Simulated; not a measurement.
# Ir, simple cubic: geometry optimisation

Method: DFT, revPBE, plane waves (420 eV) with PAW, scalar-relativistic. (PAW data from PBE, frozen cores regenerated.)

k-point mesh 13×13×13, Fermi-Dirac smearing 0.1 eV, no spin polarisation. Cell and atoms relax.

Starting structure:

```yaml
crystal:
  lattice:
    - [2.4815209647, 0.0, 0.0]
    - [0.0, 2.4815209647, 0.0]
    - [0.0, 0.0, 2.4815209647]
  atoms:
    - { symbol: Ir, position: [0.0, 0.0, 0.0] }
hamiltonian:
  xc: revpbe
  pseudopotentials:
    kind: paw
    paw:
      Ir: "pseudopotentials/Ir.paw"
basis:
  ecutwfc: 420
  fft_grid_basis: typed
kpoints:
  mp_grid: { grid: [13, 13, 13], shift: [0, 0, 0] }
magnetization:
  spin_polarized: false
scf:
  occupations: { method: fermi_dirac, width: 0.1 }
relax:
  max_steps: 60
  f_tol: 0.01
  cell: {}
```

Question: The pressure at the start is 37.3 GPa. By how much does the volume change?

Answer: From 15.28 to 17.20 Å³ per atom, 12.6 %. The final cell has a = 2.581 Å.

Question: How much energy does the relaxation gain?

Answer: 198.3 meV per atom.

Path of the relaxation (the plane waves are chosen anew near the end, which can shift the energy a little):

| step | E − E(final) (meV/atom) | V (Å³/atom) | P (GPa) | max force (eV/Å) |
| --- | --- | --- | --- | --- |
| 0 | 198.33 | 15.281 | 37.26 | 0.000 |
| 1 | 8.21 | 17.627 | -5.41 | 0.000 |
| 2 | 1.04 | 17.291 | -1.19 | 0.000 |
| 3 | 0.67 | 17.204 | -0.03 | 0.000 |
| 4 | 0.00 | 17.204 | -0.05 | 0.000 |
| 5 | 0.00 | 17.200 | 0.00 | 0.000 |
| 6 | 0.00 | 17.200 | 0.00 | 0.000 |

The revPBE relaxation behind this needed 3.4 s (wall time) on 2 threads of Arm Neoverse V2. The host was shared with other jobs. The program was a development build.
